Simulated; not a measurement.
# Polymorphs of Sn3P2

Method: DFT PBE, scalar-relativistic, plane waves, PAW. Settings: cutoff 420 eV, Γ-centred meshes spaced at most about 0.3 Å⁻¹, and about 0.25 Å⁻¹ or finer for metals (2π included), Gaussian smearing. No spin polarisation.

The zero of energy is the elements' standard structures at the same level; no fitted shifts are applied. The references include grey tin and black phosphorus.

These are static total energies at zero pressure. Larger cells and other orderings weren't all tried, so the list isn't exhaustive. The zero gap of R-3m, P-3m1, P6_3/mmc, R-3c, Pn-3m may come from the functional, which often closes small gaps. The reference form of P is held partly by dispersion forces, which this level lacks.

Invented guesses were relaxed alike, and ends that match in structure were merged. ΔE counts from the first row. Coordination counts P atoms around Sn (those within 1.25 times the shortest such distance or 1.15 times the sum of covalent radii; the shortest distance is added where it is long for a bond; a slash parts the counts of unlike sites). The ends were matched against large subsets of the Crystallography Open Database and the Materials Project, so a missing match doesn't prove that a structure is unreported.

| # | reached from | type and space group | atoms | Å³/atom | coordination | ΔE (meV/atom) | gap on mesh (eV) | in databases |
| --- | --- | --- | --- | --- | --- | --- | --- | --- |
| 1 | a cell proposed by chemical analogy | anti-tetradymite, R-3m (No. 166) | 5 | 24.5 | Sn 3/6 | 0 | 0.00 | no match |
| 2 | a cell proposed by chemical analogy | P-3m1 (No. 164) | 5 | 24.8 | Sn 3/6 | 23 | 0.00 | no match |
| 3 | Sn3Pt2 type (P6_3/mmc) | P6_3/mmc (No. 194) | 10 | 24.7 | Sn 3/6 from 2.9 Å | 55 | 0.00 | no match |
| 4 | anti-corundum type (R-3c) | anti-corundum, R-3c (No. 167) | 10 | 26.6 | Sn 4 | 225 | 0.00 | no match |
| 5 | Mg3P2 type (Pn-3m) | Pn-3m (No. 224) | 10 | 28.9 | Sn 4 | 282 | 0.00 | no match |

The lowest: Space group R-3m (No. 166), trigonal, a = 4.035 Å, c = 26.047 Å. Around Sn on a site of symmetry 3m lie 3 P at 2.72 Å; around Sn on a site of symmetry -3m lie 6 P at 2.90 Å; P has 3 Sn at 2.72 Å and 3 Sn at 2.90 Å. Its energy over the elements is −0.03 eV/atom. It lies below the elements, which doesn't yet make it stable against other compounds or structures. An observed structure of this formula, if there is one, may be missing.

```
Sn P
1.0
     2.01727    1.16467    8.68236
    -2.01727    1.16467    8.68236
     0.00000   -2.32934    8.68236
Sn P
3 2
Direct
  0.21276 0.21276 0.21276
  0.78724 0.78724 0.78724
  0.00000 0.00000 0.00000
  0.60033 0.60033 0.60033
  0.39967 0.39967 0.39967
```

The second: Space group P-3m1 (No. 164), trigonal, a = 3.969 Å, c = 9.074 Å. Sn on a site of symmetry 3m has 3 P at 2.73 Å; Sn on a site of symmetry -3m has 6 P at 2.87 Å; P has 6 Sn at 2.73–2.87 Å. Counting P atoms around Sn, the first and the second both have Sn 3/6. Cells relaxed within their symmetry can be saddle points.

```
Sn P
1.0
     3.96950    0.00000    0.00000
    -1.98475    3.43769    0.00000
     0.00000    0.00000    9.07424
Sn P
3 2
Direct
  0.66667 0.33333 0.35436
  0.33333 0.66667 0.64564
  0.00000 0.00000 0.00000
  0.33333 0.66667 0.19051
  0.66667 0.33333 0.80949
```

Some types were kept out of the candidates beforehand, so the set may lack a known form.
